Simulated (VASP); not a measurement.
# GaSb: surface energy

GaSb, slab, 20 atoms in the cell. PBE; PAW potentials Sb, Ga_d (PBE set).

Crystal: GaSb, F-43m; Vacuum (Å): 20; k-point spacing in the plane (1/Å): 0.2; Face: (1 1 0); Atomic planes: 10; Starting cell: bulk cell relaxed first with the same functional.

## Input

INCAR.step1:
```
SYSTEM = GaSb
  PREC = Accurate
  ENCUT = 525
  EDIFF = 1E-7
  ISMEAR = 0
  SIGMA = 0.02
  LREAL = .False.
  LASPH = .True.
  ALGO = Normal
  NELM = 120
  LWAVE = .False.
  LCHARG = .False.
  GGA = PE
  KPAR = 8
```

INCAR.step2, as INCAR.step1 but for:
```
+ LVHAR = .True.
+ LVACPOTAV = .True.
+ LDIPOL = .True.
+ IDIPOL = 3
+ DIPOL = 0.5 0.5 0.5
```

KPOINTS.step1:
```
Automatic mesh
0
Gamma
  8 6 24
  0 0 0
```

KPOINTS.step2:
```
Automatic mesh
0
Gamma
  8 6 1
  0 0 0
```

POSCAR.step1:
```
GaSb
1.0
    4.3933159713      0.0000000000      0.0000000000
    0.0000000000      6.2130870304      0.0000000000
    2.1966579856      3.1065435152      2.1966579856
Sb Ga
1 1
Direct
    0.5000000000      0.7500000000      0.0000000000
    0.0000000000      0.0000000000      0.0000000000
```

POSCAR.step2:
```
GaSb
1.0
    4.3933159713      0.0000000000      0.0000000000
    0.0000000000      6.2130870304      0.0000000000
    0.0000000000      0.0000000000     39.7699218673
Sb Ga
10 10
Direct
    0.7500000000      0.0000000000      0.2514463074
    0.2500000000      0.5000000000      0.3066804613
    0.7500000000      0.0000000000      0.3619146152
    0.2500000000      0.5000000000      0.4171487691
    0.7499999999      0.0000000000      0.4723829231
    0.2499999999      0.5000000000      0.5276170769
    0.7499999999      0.0000000000      0.5828512309
    0.2499999999      0.5000000000      0.6380853848
    0.7499999999      0.0000000000      0.6933195387
    0.2499999999      0.5000000000      0.7485536926
    0.2500000000      0.2500000000      0.2514463074
    0.7500000000      0.7500000000      0.3066804613
    0.2500000000      0.2500000000      0.3619146152
    0.7500000000      0.7500000000      0.4171487691
    0.2499999999      0.2500000000      0.4723829231
    0.7499999999      0.7500000000      0.5276170769
    0.2499999999      0.2500000000      0.5828512309
    0.7499999999      0.7500000000      0.6380853848
    0.2499999999      0.2500000000      0.6933195387
    0.7499999999      0.7500000000      0.7485536926
```

Commands (each step's output is kept before the next begins):
```
cat potpaw_PBE.64/Sb/POTCAR potpaw_PBE.64/Ga_d/POTCAR > POTCAR
cp INCAR.step1 INCAR
cp KPOINTS.step1 KPOINTS
cp POSCAR.step1 POSCAR
mpirun -np 8 vasp_std > vasp.out
rm WAVECAR CHG
cp INCAR.step2 INCAR
cp KPOINTS.step2 KPOINTS
cp POSCAR.step2 POSCAR
mpirun -np 8 vasp_std > vasp.out
```

## Result

- Surface energy, atoms not relaxed (J/m²): 0.83
- Work function, upper and lower face (eV): 4.52, 4.52

Work function: 4.52 eV on both faces.

Limits: The face is cut as in the bulk; no reconstruction is tried; the atoms keep their starting positions, so the number serves for convergence, not as the relaxed result; band edges are those on the mesh, and even and odd meshes hold different points.

VASP 6.6.1 took 1146 s on 8 cores (Intel Xeon 6975P-C (Granite Rapids)), a shared host.
